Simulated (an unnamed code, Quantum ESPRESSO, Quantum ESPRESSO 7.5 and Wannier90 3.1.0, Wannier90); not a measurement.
# Ballistic channels from Wannier functions: straight chain of alternating Cu and I, spacing 2.42 Å

Aim: a Wannier model and the conductance steps that follow from it, for this wire: straight chain of alternating Cu and I, spacing 2.42 Å.

Method: plane-wave DFT, PBEsol, GBRV ultrasoft pseudopotentials (cross-check by the unnamed code with PAW datasets), in Quantum ESPRESSO 7.5 and Wannier90 3.1.0.

### 1. The structure

The cell holds 2 atoms: 1 Cu and 1 I. Cell: a = 8.000 Å, b = 8.000 Å, c = 4.843 Å, α = 90.0°, β = 90.0°, γ = 90.0°. Vacuum lies along a and b. The structure's axis is c.

### 2. Self-consistent run

Contents of scf.in:

```
&control
  prefix = 'scf'
  outdir = './out'
  pseudo_dir = './pseudo'
  calculation = 'scf'
  tprnfor = .true.
/
&system
  ibrav = 0
  nat = 2
  ntyp = 2
  ecutwfc = 34
  ecutrho = 170
  occupations = 'smearing'
  smearing = 'mv'
  degauss = 0.005
/
&electrons
  conv_thr = 1e-07
  mixing_beta = 0.4
  electron_maxstep = 120
  mixing_mode = 'local-TF'
/
ATOMIC_SPECIES
  Cu  63.5460  cu_pbesol_v1.2.uspp.F.UPF
  I   126.9045  i_pbesol_v1.uspp.F.UPF
CELL_PARAMETERS angstrom
  8.00000000000000 0.00000000000000 0.00000000000000
  0.00000000000000 8.00000000000000 0.00000000000000
  0.00000000000000 0.00000000000000 4.84320000000000
ATOMIC_POSITIONS crystal
  Cu  0.000000000000 0.000000000000 0.000000000000
  I   0.000000000000 0.000000000000 0.500000000000
K_POINTS automatic
  1 1 16 0 0 0
```

Started as:

```bash
$ OMP_NUM_THREADS=1 mpirun -n 2 pw.x -nk 1 -in scf.in > scf.out
```

The program printed:

```text
Program PWSCF v.7.5 starts
[citation notice left out]

     Parallel version (MPI & OpenMP), running on       2 processor cores
     Number of MPI processes:                 2
     Threads/MPI process:                     1

     MPI processes distributed on     1 nodes
[...]
Current dimensions of program PWSCF are:
     Max number of different atomic species (ntypx) = 10
     Max number of k-points (npk) =  40000
     Max angular momentum in pseudopotentials (lmaxx) =  4
     Message from routine setup:
     using ibrav=0 with symmetry is DISCOURAGED, use correct ibrav instead

     R & G space division:  proc/nbgrp/npool/nimage =       2
     Subspace diagonalization in iterative solution of the eigenvalue problem:
     a serial algorithm will be used

     Parallelization info
     --------------------
     sticks:   dense  smooth     PW     G-vecs:    dense   smooth      PW
     Min        1546    1234    340                39160    27994    4132
     Max        1547    1235    341                39161    27995    4133
     Sum        3093    2469    681                78321    55989    8265

     Using Slab Decomposition

     bravais-lattice index     =            0
     lattice parameter (alat)  =      15.1178  a.u.
     unit-cell volume          =    2091.7462 (a.u.)^3
     number of atoms/cell      =            2
     number of atomic types    =            2
     number of electrons       =        26.00
     number of Kohn-Sham states=           17
     kinetic-energy cutoff     =      34.0000  Ry
     charge density cutoff     =     170.0000  Ry
     scf convergence threshold =      1.0E-07
     mixing beta               =       0.4000
     number of iterations used =            8  local-TF  mixing
     Exchange-correlation= SLA  PW   PSX  PSC
                           (   1   4  10   8   0   0   0)

     celldm(1)=  15.117809  celldm(2)=   0.000000  celldm(3)=   0.000000
     celldm(4)=   0.000000  celldm(5)=   0.000000  celldm(6)=   0.000000

     crystal axes: (cart. coord. in units of alat)
               a(1) = (   1.000000   0.000000   0.000000 )
               a(2) = (   0.000000   1.000000   0.000000 )
               a(3) = (   0.000000   0.000000   0.605400 )

     reciprocal axes: (cart. coord. in units 2 pi/alat)
               b(1) = (  1.000000  0.000000  0.000000 )
               b(2) = (  0.000000  1.000000  0.000000 )
               b(3) = (  0.000000  0.000000  1.651800 )

     PseudoPot. # 1 for Cu read from file:
     ./pseudo/cu_pbesol_v1.2.uspp.F.UPF
     Pseudo is Ultrasoft + core correction, Zval = 19.0
     Generated by new atomic code, or converted to UPF format
     Using radial grid of  867 points,  6 beta functions with:
                l(1) =   0
                l(2) =   0
                l(3) =   1
                l(4) =   1
                l(5) =   2
                l(6) =   2
     Q(r) pseudized with  8 coefficients,  rinner =    1.150   1.150   1.150
                                                       1.150   1.150

     PseudoPot. # 2 for I  read from file:
     ./pseudo/i_pbesol_v1.uspp.F.UPF
     Pseudo is Ultrasoft + core correction, Zval =  7.0
     Generated by new atomic code, or converted to UPF format
     Using radial grid of  893 points,  6 beta functions with:
                l(1) =   0
                l(2) =   0
                l(3) =   1
                l(4) =   1
                l(5) =   2
                l(6) =   2
     Q(r) pseudized with  8 coefficients,  rinner =    1.500   1.500   1.500
                                                       1.500   1.500

     atomic species   valence    mass     pseudopotential
     Cu               19.00    63.54600     Cu( 1.00)
     I                 7.00   126.90450     I ( 1.00)

     16 Sym. Ops., with inversion, found

   Cartesian axes

     site n.     atom                  positions (alat units)
         1        Cu     tau(   1) = (   0.0000000   0.0000000   0.0000000  )
         2        I      tau(   2) = (   0.0000000   0.0000000   0.3027000  )

     number of k points=     9  Marzari-Vanderbilt smearing, width (Ry)=  0.0050
                       cart. coord. in units 2pi/alat
        k(    1) = (   0.0000000   0.0000000   0.0000000), wk =   0.1250000
        k(    2) = (   0.0000000   0.0000000   0.1032375), wk =   0.2500000
        k(    3) = (   0.0000000   0.0000000   0.2064751), wk =   0.2500000
        k(    4) = (   0.0000000   0.0000000   0.3097126), wk =   0.2500000
        k(    5) = (   0.0000000   0.0000000   0.4129501), wk =   0.2500000
        k(    6) = (   0.0000000   0.0000000   0.5161876), wk =   0.2500000
        k(    7) = (   0.0000000   0.0000000   0.6194252), wk =   0.2500000
        k(    8) = (   0.0000000   0.0000000   0.7226627), wk =   0.2500000
        k(    9) = (   0.0000000   0.0000000  -0.8259002), wk =   0.1250000

     Dense  grid:    78321 G-vectors     FFT dimensions: (  64,  64,  40)

     Smooth grid:    55989 G-vectors     FFT dimensions: (  60,  60,  36)

     Estimated max dynamical RAM per process >     148.16 MB

     Estimated total dynamical RAM >     296.32 MB

     Check: negative core charge=   -0.000002

     Initial potential from superposition of free atoms

     starting charge      24.9999, renormalised to      26.0000

     negative rho (up, down):  1.946E-03 0.000E+00
     Starting wfcs are   17 randomized atomic wfcs

     total cpu time spent up to now is        0.9 secs

     per-process dynamical memory:    36.7 Mb

     Self-consistent Calculation

     iteration #  1     ecut=    34.00 Ry     beta= 0.40
     Davidson diagonalization with overlap
     ethr =  1.00E-02,  avg # of iterations =  6.0

     negative rho (up, down):  7.276E-03 0.000E+00

     total cpu time spent up to now is        2.7 secs

     total energy              =    -468.34888392 Ry
     estimated scf accuracy    <       1.44296074 Ry

     iteration #  2     ecut=    34.00 Ry     beta= 0.40
[...]
negative rho (up, down):  8.043E-03 0.000E+00

[...]
total energy              =    -468.54266586 Ry
     estimated scf accuracy    <       0.02512655 Ry

     iteration #  3     ecut=    34.00 Ry     beta= 0.40
[...]
negative rho (up, down):  4.876E-03 0.000E+00

[...]
total energy              =    -468.55565446 Ry
     estimated scf accuracy    <       0.02307492 Ry

     iteration #  4     ecut=    34.00 Ry     beta= 0.40
[...]
negative rho (up, down):  2.271E-03 0.000E+00

[...]
total energy              =    -468.56033624 Ry
     estimated scf accuracy    <       0.00403330 Ry

     iteration #  5     ecut=    34.00 Ry     beta= 0.40
[...]
negative rho (up, down):  1.991E-03 0.000E+00

[...]
total energy              =    -468.55825968 Ry
     estimated scf accuracy    <       0.01125743 Ry

     iteration #  6     ecut=    34.00 Ry     beta= 0.40
[...]
negative rho (up, down):  3.731E-04 0.000E+00

[...]
total energy              =    -468.55936027 Ry
     estimated scf accuracy    <       0.00033744 Ry

     iteration #  7     ecut=    34.00 Ry     beta= 0.40
[...]
negative rho (up, down):  1.462E-04 0.000E+00

[...]
total energy              =    -468.55946144 Ry
     estimated scf accuracy    <       0.00000713 Ry

     iteration #  8     ecut=    34.00 Ry     beta= 0.40
[...]
negative rho (up, down):  4.331E-05 0.000E+00

[...]
total energy              =    -468.55946525 Ry
     estimated scf accuracy    <       0.00000947 Ry

     iteration #  9     ecut=    34.00 Ry     beta= 0.40
[...]
negative rho (up, down):  1.176E-05 0.000E+00

[...]
total energy              =    -468.55946606 Ry
     estimated scf accuracy    <       0.00000100 Ry

     iteration # 10     ecut=    34.00 Ry     beta= 0.40
[...]
negative rho (up, down):  1.230E-05 0.000E+00

[...]
total energy              =    -468.55946642 Ry
     estimated scf accuracy    <       0.00000039 Ry

     iteration # 11     ecut=    34.00 Ry     beta= 0.40
[...]
negative rho (up, down):  1.201E-05 0.000E+00

[...]
End of self-consistent calculation

          k = 0.0000 0.0000 0.0000 (  7029 PWs)   bands (ev):

  -114.1801 -71.9187 -71.6991 -71.6991 -15.9181  -6.5902  -5.3172  -5.3172
    -5.0091  -5.0091  -4.8970  -4.6328  -4.6312  -2.1258   1.1108   2.4682
     2.4683

          k = 0.0000 0.0000 0.1032 (  7037 PWs)   bands (ev):

  -114.1801 -71.9186 -71.6991 -71.6991 -15.9093  -6.7302  -5.4059  -5.4059
    -4.9042  -4.9042  -4.8439  -4.6325  -4.6312  -1.9750   1.1361   2.3888
     2.3888

          k = 0.0000 0.0000 0.2065 (  7037 PWs)   bands (ev):

  -114.1801 -71.9186 -71.6991 -71.6991 -15.8839  -7.0664  -5.5520  -5.5520
    -4.7435  -4.7093  -4.7093  -4.6314  -4.6304  -1.5504   1.2127   2.1613
     2.1613

          k = 0.0000 0.0000 0.3097 (  7009 PWs)   bands (ev):

  -114.1801 -71.9185 -71.6990 -71.6990 -15.8451  -7.4716  -5.6898  -5.6898
    -4.6584  -4.6295  -4.6290  -4.4935  -4.4935  -0.9194   1.3440   1.8316
     1.8316

          k = 0.0000 0.0000 0.4130 (  6989 PWs)   bands (ev):

  -114.1801 -71.9183 -71.6989 -71.6989 -15.7980  -7.8673  -5.8076  -5.8076
    -4.6286  -4.6272  -4.6004  -4.2769  -4.2769  -0.1609   1.4660   1.4660
     1.5392

          k = 0.0000 0.0000 0.5162 (  6973 PWs)   bands (ev):

  -114.1801 -71.9180 -71.6989 -71.6989 -15.7493  -8.2095  -5.9015  -5.9015
    -4.6279  -4.6262  -4.5629  -4.0754  -4.0754   0.6366   1.1212   1.1212
     1.8221

[...]
the Fermi energy is    -3.3051 ev

!    total energy              =    -468.55946647 Ry
     estimated scf accuracy    <       0.00000002 Ry
     smearing contrib. (-TS)   =       0.00000000 Ry
     internal energy E=F+TS    =    -468.55946647 Ry

     The total energy is F=E-TS. E is the sum of the following terms:
     one-electron contribution =    -652.88204450 Ry
     hartree contribution      =     326.57088259 Ry
     xc contribution           =     -86.24931244 Ry
     ewald contribution        =     -55.99899212 Ry

     convergence has been achieved in  11 iterations

     negative rho (up, down):  1.201E-05 0.000E+00

     Forces acting on atoms (cartesian axes, Ry/au):

     atom    1 type  1   force =     0.00000000    0.00000000    0.00000000
     atom    2 type  2   force =     0.00000000    0.00000000    0.00000000

     Total force =     0.000000     Total SCF correction =     0.000000

[...]
=------------------------------------------------------------------------------=
   JOB DONE.
=------------------------------------------------------------------------------=
```

Run time: 20 s. Hardware: 2 MPI ranks of Arm Neoverse V1, shared host; peak memory 0.35 GiB.

Read from the output:

* free energy: -6375.0763 eV
* Fermi energy: -3.305 eV

The program's own clock; routines nest. Time by routine:

```csv
routine,wall time (s),calls
PWSCF,19.44,1
electrons,18.13,1
c_bands,8.63,11
cegterg,8.33,99
h_psi,6.85,456
fftw,6.67,11215
vloc_psi,6.19,456
sum_band,4.51,11
newd,3.08,12
mix_rho,1.85,11
ffts,1.07,1253
init_run,0.76,1
calbec,0.47,591
forces,0.37,1
```

The run needed 11 iterations to bring the estimated error under 1e-07 Ry.

### 3. Full uniform mesh without symmetry

Wannier90 needs the states on a whole uniform mesh, listed point by point, without symmetry.

nscf.in, as its differences from the input of step 2:

```diff
@@ -1,7 +1,6 @@
 &control
-  prefix = 'scf'
+  prefix = 'nscf'
   outdir = './out'
   pseudo_dir = './pseudo'
-  calculation = 'scf'
-  tprnfor = .true.
+  calculation = 'nscf'
 /
@@ -16,5 +15,8 @@
   degauss = 0.005
+  nosym = .true.
+  noinv = .true.
+  nbnd = 29
 /
 &electrons
-  conv_thr = 1e-07
+  conv_thr = 1e-09
   mixing_beta = 0.4
@@ -22,2 +24,3 @@
   mixing_mode = 'local-TF'
+  diago_full_acc = .true.
 /
@@ -33,3 +36,11 @@
   I   0.000000000000 0.000000000000 0.500000000000
-K_POINTS automatic
-  1 1 16 0 0 0
+K_POINTS crystal
+8
+  0.0000000000 0.0000000000 0.0000000000 0.125
+  0.0000000000 0.0000000000 0.1250000000 0.125
+  0.0000000000 0.0000000000 0.2500000000 0.125
+  0.0000000000 0.0000000000 0.3750000000 0.125
+  0.0000000000 0.0000000000 0.5000000000 0.125
+  0.0000000000 0.0000000000 0.6250000000 0.125
+  0.0000000000 0.0000000000 0.7500000000 0.125
+  0.0000000000 0.0000000000 0.8750000000 0.125
```

Started as:

```bash
$ cp -r out/scf.save out/nscf.save
$ cp out/scf.xml out/nscf.xml
$ OMP_NUM_THREADS=1 mpirun -n 2 pw.x -nk 1 -in nscf.in > nscf.out
```

The program printed:

```text
[banner, memory and clock lines left out]
Program PWSCF v.7.5 starts
[citation notice left out]

[...]
bravais-lattice index     =            0
     lattice parameter (alat)  =      15.1178  a.u.
     unit-cell volume          =    2091.7462 (a.u.)^3
     number of atoms/cell      =            2
     number of atomic types    =            2
     number of electrons       =        26.00
     number of Kohn-Sham states=           29
     kinetic-energy cutoff     =      34.0000  Ry
     charge density cutoff     =     170.0000  Ry
     Exchange-correlation= SLA  PW   PSX  PSC
                           (   1   4  10   8   0   0   0)

[...]
PseudoPot. # 1 for Cu read from file:
     ./pseudo/cu_pbesol_v1.2.uspp.F.UPF
     Pseudo is Ultrasoft + core correction, Zval = 19.0
     Generated by new atomic code, or converted to UPF format
     Using radial grid of  867 points,  6 beta functions with:
                l(1) =   0
                l(2) =   0
                l(3) =   1
                l(4) =   1
                l(5) =   2
                l(6) =   2
     Q(r) pseudized with  8 coefficients,  rinner =    1.150   1.150   1.150
                                                       1.150   1.150

     PseudoPot. # 2 for I  read from file:
     ./pseudo/i_pbesol_v1.uspp.F.UPF
     Pseudo is Ultrasoft + core correction, Zval =  7.0
     Generated by new atomic code, or converted to UPF format
     Using radial grid of  893 points,  6 beta functions with:
                l(1) =   0
                l(2) =   0
                l(3) =   1
                l(4) =   1
                l(5) =   2
                l(6) =   2
     Q(r) pseudized with  8 coefficients,  rinner =    1.500   1.500   1.500
                                                       1.500   1.500

     atomic species   valence    mass     pseudopotential
     Cu               19.00    63.54600     Cu( 1.00)
     I                 7.00   126.90450     I ( 1.00)

     No symmetry found

[...]
number of k points=     8  Marzari-Vanderbilt smearing, width (Ry)=  0.0050
[...]
Dense  grid:    78321 G-vectors     FFT dimensions: (  64,  64,  40)

     Smooth grid:    55989 G-vectors     FFT dimensions: (  60,  60,  36)

     Check: negative core charge=   -0.000002

     The potential is recalculated from file :
     ./out/nscf.save/charge-density

     negative rho (up, down):  1.201E-05 0.000E+00
     Starting wfcs are   17 randomized atomic wfcs +   12 random wfcs

     Band Structure Calculation
     Davidson diagonalization with overlap

     ethr =  3.85E-12,  avg # of iterations = 70.6

     End of band structure calculation

          k = 0.0000 0.0000 0.0000 (  7029 PWs)   bands (ev):

  -114.1836 -71.9220 -71.7025 -71.7025 -15.9187  -6.5909  -5.3177  -5.3177
    -5.0118  -5.0118  -4.8998  -4.6357  -4.6340  -2.1266   1.1102   2.3729
     2.4677   2.4677   3.5454   4.2104   4.3540   4.3540   5.5449   5.5449
     6.6893   6.7538   6.7538   6.8795   7.0063

          k = 0.0000 0.0000 0.2065 (  7037 PWs)   bands (ev):

  -114.1836 -71.9220 -71.7025 -71.7025 -15.8845  -7.0673  -5.5532  -5.5532
    -4.7461  -4.7113  -4.7113  -4.6342  -4.6333  -1.5513   1.2120   2.1607
     2.1607   2.4671   3.6302   4.1737   4.1737   4.2765   5.7666   5.9913
     5.9913   6.5751   7.1773   7.1773   7.2831

[...]
the Fermi energy is    -2.5314 ev
     (compare with:    -3.3051 eV, computed in scf)

[...]
```

The job ended after 22 s (2 MPI ranks; peak memory 0.16 GiB).

Read from the output:

| Item | Value |
| --- | --- |
| Fermi energy | -2.531 eV |

The program's own clock; routines nest. Time by routine:

```csv
routine,wall time (s),calls
PWSCF,21.3,1
electrons,20.64,1
c_bands,20.64,1
cegterg,20.22,31
h_psi,14,604
vloc_psi,12.76,604
fftw,11.75,19964
h_psi:calbec,0.61,604
calbec,0.61,604
add_vuspsi,0.59,604
s_psi,0.58,604
cdiaghg,0.54,573
init_run,0.48,1
newd,0.27,1
```

(Continued in part 2 of 5.)

[Logs are printed without paths, hosts, clocks, repeated set-up lines and the standing remarks that a program may print on its own settings, such as how far it seeks lower states.]

[Hosts, paths, dates, database ids (printed as entryN), source tags and the programs' standing remarks are cut or masked in the printed files.]

[Maps of the electrostatic potential energy from the unnamed code leave out the sawtooth potential of an applied field or a dipole correction, so their vacuum need not be flat; planar profiles and work functions include it.]
